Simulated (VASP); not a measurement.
# CaO in VASP: relaxation of the atoms with r2SCAN

Aim: the relaxation of the atoms of CaO with r2SCAN.

Everything below comes from runs of VASP 6.6.1. Logs are shortened: lines on timing, memory, paths and dates and some standing lists are left out, and cuts for length are marked.

### Step 1. Starting point

The cell holds a slab with vacuum, 10 atoms: a = 3.400 Å, b = 4.808 Å, c = 20.799 Å, α = 90.00°, β = 90.00°, γ = 90.00°.

The cell was built by a generator and needn't be a form met in nature.

### Step 2. Relaxation of the atoms, r2SCAN

File INCAR:

```
PREC     = Accurate       # precision mode
ENCUT    = 520            # plane-wave cutoff, eV
EDIFF    = 1E-6           # SCF threshold, eV
ISMEAR   = 0              # smearing method
SIGMA    = 0.03           # smearing width, eV
LREAL    = False          # projectors in reciprocal space
LASPH    = True           # aspherical terms in the spheres
NELM     = 120            # most SCF steps
ALGO     = Normal         # electronic algorithm
ISIF     = 2              # what is computed and relaxed
LWAVE    = False          # write WAVECAR
LCHARG   = False          # write CHGCAR
LDIPOL   = True         
IDIPOL   = 3            
DIPOL    = 0.5 0.5 0.500
METAGGA  = R2SCAN         # meta-GGA
LMIXTAU  = True         
IBRION   = 2              # ionic algorithm
NSW      = 90             # ionic steps
EDIFFG   = -0.01          # ionic threshold
KPAR     = 4
```

File KPOINTS:

```
Automatic mesh
0
Gamma
  8 6 1
```

File POSCAR:

```
CaO
1.0
    3.3995006900      0.0000000000      0.0000000000
    0.0000000000      4.8076200000      0.0000000000
    0.0000000000      0.0000000000     20.7989603400
Ca O
5 5
Direct
    0.0000000000      0.0000000000      0.3365552800
    0.5000000000      0.5000000000      0.4182788500
    0.0000000000      0.0000000000      0.5000024200
    0.5000000000      0.5000000000      0.5817259800
    0.0000000000      0.0000000000      0.6634447200
    0.0000000000      0.5000000000      0.3365552800
    0.5000000000      0.0000000000      0.4182788500
    0.0000000000      0.5000000000      0.5000024200
    0.5000000000      0.0000000000      0.5817259800
    0.0000000000      0.5000000000      0.6634447200
```

Potentials or basis: VASP PAW PBE potentials, release 64 (Ca_sv, O).

The run is started by

```console
cat potpaw_PBE.64/Ca_sv/POTCAR potpaw_PBE.64/O/POTCAR > POTCAR
mpirun -np 4 vasp_std > vasp.out
```

OUTCAR:

```text
PREC = Accurate
   ENCUT = 520
   EDIFF = 1E-6
   ISMEAR = 0
   LREAL = False
   LASPH = True
   NELM = 120
   ISIF = 2
   METAGGA = R2SCAN
   IBRION = 2
   NSW = 90
   EDIFFG = -0.01

 ion  position               nearest neighbor table
   1  0.000  0.000  0.337-   6 2.40   6 2.40   7 2.40   7 2.40
   2  0.500  0.500  0.418-   7 2.40   7 2.40   8 2.40   6 2.40   6 2.40   8 2.40
   3  0.000  0.000  0.500-   8 2.40   8 2.40   9 2.40   9 2.40   7 2.40   7 2.40
   4  0.500  0.500  0.582-  10 2.40  10 2.40   9 2.40   9 2.40   8 2.40   8 2.40
   5  0.000  0.000  0.663-   9 2.40   9 2.40  10 2.40  10 2.40
   6  0.000  0.500  0.337-   1 2.40   1 2.40   2 2.40   2 2.40
   7  0.500  0.000  0.418-   2 2.40   2 2.40   3 2.40   1 2.40   1 2.40   3 2.40
   8  0.000  0.500  0.500-   3 2.40   3 2.40   4 2.40   4 2.40   2 2.40   2 2.40
   9  0.500  0.000  0.582-   5 2.40   5 2.40   4 2.40   4 2.40   3 2.40   3 2.40
  10  0.000  0.500  0.663-   4 2.40   4 2.40   5 2.40   5 2.40

  LATTYP: Found a simple orthorhombic cell.
 ALAT       =     3.3995006900
 B/A-ratio  =     1.4142135679
 C/A-ratio  =     6.1182397760

  Lattice vectors:

 A1 = (   3.3995006900,   0.0000000000,   0.0000000000)
 A2 = (   0.0000000000,   4.8076200000,   0.0000000000)
 A3 = (   0.0000000000,   0.0000000000,  20.7989603400)

Analysis of symmetry for initial positions (statically):
=====================================================================
 Subroutine PRICEL returns:
 Original cell was already a primitive cell.

 Routine SETGRP: Setting up the symmetry group for a
 simple orthorhombic supercell.

 Subroutine GETGRP returns: Found  8 space group operations
 (whereof  8 operations were pure point group operations)
 out of a pool of  8 trial point group operations.

The static configuration has the point symmetry D_2h.

Analysis of symmetry for dynamics (positions and initial velocities):
=====================================================================
 Subroutine PRICEL returns:
 Original cell was already a primitive cell.

 Routine SETGRP: Setting up the symmetry group for a
 simple orthorhombic supercell.

 Subroutine GETGRP returns: Found  8 space group operations
 (whereof  8 operations were pure point group operations)
 out of a pool of  8 trial point group operations.

The dynamic configuration has the point symmetry D_2h.

 Subroutine INISYM returns: Found  8 space group operations
 (whereof  8 operations are pure point group operations),
 and found     1 'primitive' translations

----------------------------------------------------------------------------------------

                                     Primitive cell

  volume of cell :     339.9280

  direct lattice vectors                    reciprocal lattice vectors
     3.399500690  0.000000000  0.000000000     0.294160846  0.000000000  0.000000000
     0.000000000  4.807620000  0.000000000     0.000000000  0.208003128  0.000000000
     0.000000000  0.000000000 20.798960340     0.000000000  0.000000000  0.048079326

  length of vectors
     3.399500690  4.807620000 20.798960340     0.294160846  0.208003128  0.048079326

  position of ions in fractional coordinates (direct lattice)
     0.000000000  0.000000000  0.336555280
     0.500000000  0.500000000  0.418278850
     0.000000000  0.000000000  0.500002420
     0.500000000  0.500000000  0.581725980
     0.000000000  0.000000000  0.663444720
     0.000000000  0.500000000  0.336555280
     0.500000000  0.000000000  0.418278850
     0.000000000  0.500000000  0.500002420
     0.500000000  0.000000000  0.581725980
     0.000000000  0.500000000  0.663444720

  ion indices of the primitive-cell ions
   primitive index   ion index
                 1           1
                 2           2
                 3           3
                 4           4
                 5           5
                 6           6
                 7           7
                 8           8
                 9           9
                10          10

----------------------------------------------------------------------------------------

 KPOINTS: Automatic mesh

Automatic generation of k-mesh.
 Grid dimensions read from file:
 generate k-points for:    8    6    1

 Generating k-lattice:

  Cartesian coordinates                     Fractional coordinates (reciprocal lattice)
     0.036770106  0.000000000  0.000000000     0.125000000  0.000000000  0.000000000
     0.000000000  0.034667188  0.000000000     0.000000000  0.166666667  0.000000000
     0.000000000  0.000000000  0.048079326     0.000000000  0.000000000  1.000000000

  Length of vectors
     0.036770106  0.034667188  0.048079326

  Shift w.r.t. Gamma in fractional coordinates (k-lattice)
     0.000000000  0.000000000  0.000000000

 Subroutine IBZKPT returns following result:
 ===========================================

 Found     20 irreducible k-points:

 Following reciprocal coordinates:
            Coordinates               Weight
  0.000000  0.000000  0.000000      1.000000
  0.125000  0.000000  0.000000      2.000000
  0.250000  0.000000  0.000000      2.000000
  0.375000  0.000000  0.000000      2.000000
  0.500000  0.000000  0.000000      1.000000
  0.000000  0.166667  0.000000      2.000000
[... 12 lines left out ...]
  0.375000  0.500000  0.000000      2.000000
  0.500000  0.500000  0.000000      1.000000
   k-points           NKPTS =     20   k-points in BZ     NKDIM =     20   number of bands    NBANDS=     48
   number of dos      NEDOS =    301   number of ions     NIONS =     10
   total plane-waves  NPLWV = 161280
   dimension x,y,z NGX =    28 NGY =   36 NGZ =  160
   dimension x,y,z NGXF=    56 NGYF=   72 NGZF=  320
   ions per type =               5   5
   NGX,Y,Z   is equivalent  to a cutoff of  13.69, 12.45, 12.79 a.u.
   NGXF,Y,Z  is equivalent  to a cutoff of  27.39, 24.90, 25.58 a.u.
 SYSTEM =  unknown system
   PREC   = accura    normal or accurate (medium, high low for compatibility)
   ISTART =      0    job   : 0-new  1-cont  2-samecut
   ICHARG =      2    charge: 1-file 2-atom 10-const
   ISPIN  =      1    spin polarized calculation?
   LNONCOLLINEAR =      F non collinear calculations
   LSORBIT =      F    spin-orbit coupling
   LASPH  =      T    aspherical Exc in radial PAW
   ENCUT  =  520.0 eV  38.22 Ry    6.18 a.u.   6.32  8.94 38.67*2*pi/ulx,y,z
   NELM   =    120;   NELMIN=  2; NELMDL= -5     # of ELM steps
   EDIFF  = 0.1E-05   stopping-criterion for ELM
   LREAL  =      F    real-space projection
   EDIFFG = -.1E-01   stopping-criterion for IOM
   NSW    =     90    number of steps for IOM
   IBRION =      2    ionic relax: 0-MD 1-quasi-New 2-CG
   NFREE  =      1    steps in history (QN), initial steepest desc. (CG)
   ISIF   =      2    stress and relaxation
   ISYM   =      2    0-nonsym 1-usesym 2-fastsym
   POTIM  = 0.5000    time-step for ionic-motion
   TEBEG  =    0.0;   TEEND  =   0.0 temperature during run
   PSTRESS=    0.0 pullay stress
   NELECT =      80.0000    total number of electrons
   NUPDOWN=      -1.0000    fix difference up-down
   EMIN   =  10.00;   EMAX   =-10.00  energy-range for DOS
   EFERMI =   0.00;   METHOD = LEGACY
   ISMEAR =     0;   SIGMA  =   0.03  broadening in eV -4-tet -1-fermi 0-gaus
   EFERMI_NEDOS =   21; number of points for ismear=-14 and -15
   IALGO  =     38    algorithm
   IMIX   =      4    mixing-type and parameters
     AMIX     =   0.40;   BMIX     =  1.00
     AMIX_MAG =   1.60;   BMIX_MAG =  1.00
  volume/ion in A,a.u.               =      33.99       229.39
  Fermi-wavevector in a.u.,A,eV,Ry     =   1.010747  1.910035 13.899845  1.021610
  Thomas-Fermi vector in A             =   2.143755
   LORBIT       =      0    0 simple, 1 ext, 2 COOP (PROOUT), +10 PAW based schemes
   METAGGA = R2SCAN    functional components
   LHFCALC =     F    Hartree Fock is set to
   AEXX    =    0.0000 exact exchange contribution
   IVDW    =     0    specifies the selected vdW correction
   LEPSILON=     F    determine dielectric tensor
   LRPA    =     F    only Hartree local field effects (RPA)
 conjugate gradient relaxation of ions
 non-spin polarized calculation
 Gauss-broadening in eV      SIGMA  =   0.03
  energy-cutoff  :      520.00
  volume of cell :      339.93
 maximum number of plane-waves:      9214
 NGX is ok and might be reduce to    28
   NGX = 13   NGY = 17   NGZ = 77

--------------------------------------- Ionic step        1  -------------------------------------------

 number of electron      79.9999980 magnetization

 Free energy of the ion-electron system (eV)
  ---------------------------------------------------
  ext. energy  EPLUGINS =         0.00000000
  ---------------------------------------------------
  free energy    TOTEN  =       -93.46087321 eV

  energy without entropy =      -93.46087321  energy(sigma->0) =      -93.46087321

------------------------ aborting loop because EDIFF is reached ----------------------------------------

  FORCE on cell =-STRESS in cart. coord.  units (eV):
  Direction    XX          YY          ZZ          XY          YZ          ZX
  --------------------------------------------------------------------------------------
  -------------------------------------------------------------------------------------
  Total        2.6240003    -11.3797961     -4.3605624      0.0000000      0.0000000      0.0000000
  in kB       12.3676608    -53.6362206    -20.5525725      0.0000000      0.0000000      0.0000000
  external PRESSURE =     -20.6070441 kB  Pullay stress =       0.0000000 kB
[... 113 lines left out ...]
  FREE ENERGIE OF THE ION-ELECTRON SYSTEM (eV)
  ---------------------------------------------------
  free  energy   TOTEN  =       -93.7192820342 eV

  energy  without entropy=      -93.7192820342  energy(sigma->0) =      -93.71928203

 vacuum level on the upper side and lower side of the slab       (xc-potential included)         0.002         0.023

[... ionic steps 4 to 10 ...]

--------------------------------------- Ionic step       11  -------------------------------------------

 number of electron      79.9999981 magnetization

------------------------ aborting loop because EDIFF is reached ----------------------------------------

  FORCE on cell =-STRESS in cart. coord.  units (eV):
  Direction    XX          YY          ZZ          XY          YZ          ZX
  --------------------------------------------------------------------------------------
  -------------------------------------------------------------------------------------
  Total        4.9329564     -8.9718177     -0.1422370     -0.0000000      0.0000000      0.0000000
  in kB       23.2504287    -42.2867324     -0.6704037     -0.0000000      0.0000000      0.0000000
  external PRESSURE =      -6.5689025 kB  Pullay stress =       0.0000000 kB
[... 75 lines left out ...]
  energy  without entropy=      -93.7378005139  energy(sigma->0) =      -93.73780051

--------------------------------------- Ionic step       13  -------------------------------------------

 number of electron      79.9999982 magnetization

 dipolmoment           0.000000      0.000000     -0.001917 electrons x Angstroem

 Free energy of the ion-electron system (eV)
  ---------------------------------------------------
  ext. energy  EPLUGINS =         0.00000000
  ---------------------------------------------------
  free energy    TOTEN  =       -93.73791959 eV

  energy without entropy =      -93.73791959  energy(sigma->0) =      -93.73791959

 E-fermi :  -0.7516     XC(G=0):  -5.1396

 val. band max:       -1.0014141499   @ k =   0.0000   0.0000   0.0000
 cond. band min:       1.4381254020   @ k =   0.0000   0.0000   0.0000
 fundamental gap:      2.4395395520
 Fermi energy:        -0.7516190861

 k-point     1 :       0.0000    0.0000    0.0000
  band No.  band energies     occupation
      1     -41.9794      2.00000
      2     -41.9590      2.00000
      3     -41.2817      2.00000
      4     -40.0993      2.00000
      5     -40.0817      2.00000
      6     -22.5603      2.00000
[... 1048 lines left out ...]
  FREE ENERGIE OF THE ION-ELECTRON SYSTEM (eV)
  ---------------------------------------------------
  free  energy   TOTEN  =       -93.7379195883 eV

  energy  without entropy=      -93.7379195883  energy(sigma->0) =      -93.73791959

 reached required accuracy - stopping structural energy minimisation

 vacuum level on the upper side and lower side of the slab         2.584         2.606
```

Run time: 35 min. Hardware: 4 MPI ranks of Intel Xeon 6975P-C (Granite Rapids), shared host; peak memory 0.68 GiB.

Results:

- Free energy: -93.7379 eV
- Energy gained by relaxing: 27.7 meV/atom
- Ionic steps: 13
- Largest force after relaxing: 0.007 eV/Å
- Band gap on the k mesh: 2.44 eV, direct

Forces in eV/Å, atoms in the order of the input:
```
Ca   0.000  0.000  0.007
Ca   0.000  0.000 -0.001
Ca   0.000  0.000  0.000
Ca   0.000  0.000  0.001
Ca   0.000  0.000 -0.007
O    0.000  0.000 -0.005
O    0.000  0.000 -0.004
O    0.000  0.000  0.000
O    0.000  0.000  0.004
O    0.000  0.000  0.005
```

The path:
| step | energy change (eV) | largest force (eV/Å) | pressure (GPa) |
| --- | --- | --- | --- |
| 1 | 0.0000 | 0.9497 | -2.06 |
| 2 | -0.1835 | 0.4756 | -1.69 |
| 3 | -0.2584 | 0.2837 | -1.09 |
| 4 | -0.2677 | 0.1614 | -0.97 |
| 5 | -0.2678 | 0.1701 | -0.96 |
| 6 | -0.2718 | 0.0882 | -0.91 |
| 7 | -0.2737 | 0.0730 | -0.85 |
| 8 | -0.2738 | 0.0851 | -0.85 |
| 9 | -0.2753 | 0.0601 | -0.79 |
| 10 | -0.2770 | 0.0269 | -0.67 |
| 11 | -0.2770 | 0.0312 | -0.66 |
| 12 | -0.2769 | 0.0338 | -0.64 |
| 13 | -0.2770 | 0.0066 | -0.65 |

Final structure:
```
Ca O
1.0
     3.39950    0.00000    0.00000
     0.00000    4.80762    0.00000
     0.00000    0.00000   20.79896
Ca O
5 5
Cartesian
  0.0000 0.0000 7.1011
  1.6998 2.4038 8.6462
  0.0000 0.0000 10.3995
  1.6998 2.4038 12.1529
  0.0000 0.0000 13.6979
  0.0000 2.4038 7.1277
  1.6998 0.0000 8.6379
  0.0000 2.4038 10.3995
  1.6998 0.0000 12.1611
  0.0000 2.4038 13.6713
```

Levels at points of the mesh, in eV from the valence-band top:
```
           k point  band 38  band 39  band 40  band 41  band 42  band 43
(0.00, 0.00, 0.00)    -0.41    -0.21     0.00     2.44     2.61     3.53
(0.50, 0.00, 0.00)    -0.51    -0.42    -0.40     3.67     3.93     4.25
(0.00, 0.50, 0.00)    -0.49    -0.34    -0.15     3.16     3.27     3.94
(0.50, 0.50, 0.00)    -1.00    -0.62    -0.60     4.28     4.30     5.73
```

Caveat: the PAW data sets were made with another functional, which shifts forces and pressure a little.
